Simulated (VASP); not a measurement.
## VASP 6.6.1 run: BeTe

INCAR

```
EDIFF = 1E-7
LASPH = .TRUE.
ISIF = 2
LREAL = .FALSE.
NBANDS = 11
NELM = 120
GGA = CA
SIGMA = 0.02
ISYM = 0
LCHARG = .FALSE.
ISMEAR = -1
IBRION = -1
NSW = 0
ENCUT = 520
LWAVE = .FALSE.
PREC = Accurate
```

KPOINTS

```
KPOINTS created by Atomic Simulation Environment
0
Gamma
4 4 4
0 0 0
```

POSCAR

```
Be Te
 1.0000000000000000
     3.3694999999999999    0.0691000000000000   -0.0328000000000000
     0.0691000000000000    3.3826999999999998   -0.0281000000000000
    -0.0328000000000000   -0.0281000000000000    3.3904000000000001
 Be  Te
   1   1
Cartesian
  3.3828488899999996  3.3996508599999999  3.3187281400000002
  1.6767906500000000  1.7197677699999998  1.6649355900000000
```

The recommended LDA PAW datasets give the neutral cell 8 valence electrons.

Command

```
mpirun -np 1 vasp_std
```

Task: Predict the outcome of this run.

Result: It converged. Results: gap between bands v and c on the k mesh -2.30 eV (bands overlap: a metal); least direct gap on the k mesh 0.34 eV; pressure -5.3 GPa; largest force 0.02 eV/Å. Band v is the last that the valence electrons fill when counted band by band, and c is the next.

OSZICAR

```
N       E                     dE             d eps       ncg     rms          rms(c)
DAV:   1     0.160478828151E+02    0.16048E+02   -0.33507E+03   792   0.598E+02
DAV:   2    -0.564990734517E+01   -0.21698E+02   -0.21029E+02  1026   0.840E+01
DAV:   3    -0.647908420376E+01   -0.82918E+00   -0.81502E+00  1008   0.169E+01
DAV:   4    -0.648514115689E+01   -0.60570E-02   -0.60544E-02   945   0.171E+00
DAV:   5    -0.648521825103E+01   -0.77094E-04   -0.77093E-04   973   0.196E-01    0.664E+00
DAV:   6    -0.647632038097E+01    0.88979E-02   -0.11600E-02   906   0.385E-01    0.405E+00
DAV:   7    -0.647377031021E+01    0.25501E-02   -0.10763E-02   897   0.443E-01    0.364E-01
DAV:   8    -0.647349617587E+01    0.27413E-03   -0.21403E-03   852   0.176E-01    0.106E-01
DAV:   9    -0.647348301275E+01    0.13163E-04   -0.22413E-04   909   0.633E-02    0.577E-02
DAV:  10    -0.647347770433E+01    0.53084E-05   -0.22363E-05   912   0.191E-02    0.467E-03
DAV:  11    -0.647347781983E+01   -0.11550E-06   -0.13928E-06   921   0.635E-03    0.653E-03
DAV:  12    -0.647347781396E+01    0.58666E-08   -0.13933E-08   555   0.829E-04
   1 F= -.64734778E+01 E0= -.64721473E+01  d E =-.266096E-02
```

Standard output (part)

```
POSCAR found type information on POSCAR BeTe
 POSCAR found :  2 types and       2 ions
 LDA part: xc-table for (Slater(with rela. corr.)+CA(PZ))
 , standard interpolation
 POSCAR, INCAR and KPOINTS ok, starting setup
 WAVECAR not read
 entering main loop
```

These settings aren't sound, so the numbers aren't properties of the crystal.

On sound settings LDA gives a gap of -2.40 eV on its mesh and a pressure of -4.3 GPa for the intended cell.

Timing: the VASP run behind this (2 atoms in its input) took 10 s of wall time on one MPI rank of Intel Xeon Platinum 8488C. The host was shared, so the time is rough.
